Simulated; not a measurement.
## TiH: rattling a relaxed structure

The structure comes from a generated guess, relaxed at this level; another structure or a mixture of phases may lie lower.

The calculation used an electronic-structure code, DFT PBE, scalar-relativistic, plane waves, PAW. Cutoff 420 eV; k points 22×22×22 on the computed 2-atom cell (Γ-centred); Gaussian smearing, width 0.10 eV; no spin polarisation.

The cell below (2 atoms, space group I4mm (No. 107)) is relaxed within its symmetry.

```cif
data_structure
_symmetry_space_group_name_H-M 'P 1'
_symmetry_Int_Tables_number 1
_cell_length_a 3.1142
_cell_length_b 3.1142
_cell_length_c 3.1142
_cell_angle_alpha 127.113
_cell_angle_beta 127.113
_cell_angle_gamma 78.067
_cell_volume 18.61
loop_
_atom_site_label
_atom_site_type_symbol
_atom_site_fract_x
_atom_site_fract_y
_atom_site_fract_z
_atom_site_occupancy
Ti1 Ti 0.00663 0.00663 0.00000 1
H1 H 0.42137 0.42137 0.00000 1
```

For the test a repeat of it with 4 atoms (edges 3.11, 3.11, 3.92 Å) was strained at random (σ = 1.5 % a component), the atoms were moved at random (σ = 0.15 Å), and all was relaxed again on a coarse 8×8×6 mesh (in the run’s order of axes) with 0.20 eV smearing, with no symmetry imposed.

**Question.** Does it come back?

**Answer.** It returns, within 1 meV/atom of the unmoved cell on that mesh and with the same symmetry when read at 0.1 Å (Fmm2 at 0.01 Å, so small strains and shifts remain). So it is stable against the distortions that fit this cell and that this random move excites. Modes that don't fit the cell aren't tested.

Wall-clock times, where recorded: PBE single point (4 atoms), 11 s; PBE cell relaxation (2 runs, 2 to 4 atoms), 2.4 min each. They ran on one thread of Intel Xeon at 2.5 GHz (Skylake/Cascade Lake). Launch command: `dft run input.yaml --threads 1 --pin off --max-ram 2560MiB --backend cpu --events-out ev --progress --plain --runs-dir out`. The times give a sense of scale, and aren't a controlled comparison. The hosts were shared, and the program was a development build.
